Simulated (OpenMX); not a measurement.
TaTe:

```xyz
2
Lattice="3.6169 0.0000 0.0000 0.0000 3.6169 0.0000 0.0000 0.0000 3.6169" Properties=species:S:1:pos:R:3 pbc="T T T"
Ta    0.0000    0.0000    0.0000
Te    1.8085    1.8085    1.8085
```

The cell was built by a generator and needn't be a form met in nature.

The cell isn't the ideal one: as made, not relaxed: species swapped into the TlSb type (Pm-3m, No. 221).

```yaml
Program: OpenMX 3.8.5
Task: relaxation of cell and atoms
Functional: LDA
Potentials_or_basis: OpenMX 2013 LDA set, Ta7.0-s3p2d2, Te7.0-s3p2d2, grid cutoff 500 Ry
k_mesh: 5 × 5 × 5
Occupations: fermi-dirac, width 0.05 eV
Spin: no spin polarisation
```

At the start: pressure -19.7 GPa; volume 23.66 Å³/atom.

**Question.** How do energy, volume and symmetry change on relaxing?

**Answer.** Over 12 steps the energy falls by 293.8 meV/atom and the volume is 19.62 Å³/atom (-17.1 %); space group Pm-3m (No. 221, to 0.05 Å).

The path:
| step | energy change (eV) | largest force (eV/Å) | pressure (GPa) | volume (Å³) |
| --- | --- | --- | --- | --- |
| 1 | 0.0000 | 0.0142 | -19.66 | 47.32 |
| 2 | -0.0971 | 0.0054 | -18.52 | 46.51 |
| 3 | -0.1811 | 0.0151 | -17.34 | 45.76 |
| 4 | -0.2530 | 0.0071 | -16.17 | 45.07 |
| 5 | -0.3142 | 0.0099 | -15.00 | 44.45 |
| 6 | -0.4341 | 0.0088 | -11.87 | 43.03 |
| 7 | -0.5052 | 0.0017 | -9.10 | 41.95 |
| 8 | -0.5452 | 0.0116 | -6.72 | 41.15 |
| 9 | -0.5663 | 0.0009 | -4.84 | 40.57 |
| 10 | -0.5863 | 0.0088 | -1.19 | 39.56 |
| 11 | -0.5869 | 0.0071 | -0.88 | 39.48 |
| 12 | -0.5877 | 0.0062 | 0.01 | 39.25 |

Final structure:
```cif
data_structure
_symmetry_space_group_name_H-M 'P 1'
_symmetry_Int_Tables_number 1
_cell_length_a 3.3984
_cell_length_b 3.3984
_cell_length_c 3.3984
_cell_angle_alpha 89.999
_cell_angle_beta 89.999
_cell_angle_gamma 89.999
_cell_volume 39.25
loop_
_atom_site_label
_atom_site_type_symbol
_atom_site_fract_x
_atom_site_fract_y
_atom_site_fract_z
_atom_site_occupancy
Ta1 Ta 0.98461 0.98461 0.98461 1
Te1 Te 0.48474 0.48474 0.48474 1
```

Caveat: the basis has few d functions beyond the semicore shells, which can make volumes several per cent too large; the volume moved by over 15 % at a fixed basis, so the end points are rough; volumes in these bases differ from converged ones by about 1 %, for some elements by several; the energies along the path lack the entropy term of the smearing; the basis of atomic orbitals isn't converged, which shifts pressures, moduli and gaps.

Cost: a run of the LDA cell relaxation behind this (2 atoms in its input) took 9.6 min of wall time on one thread of Arm Neoverse V2. The command was `openmx TaTe.dat -nt 1 > TaTe.std`. The host was shared with other jobs, which can slow a run.
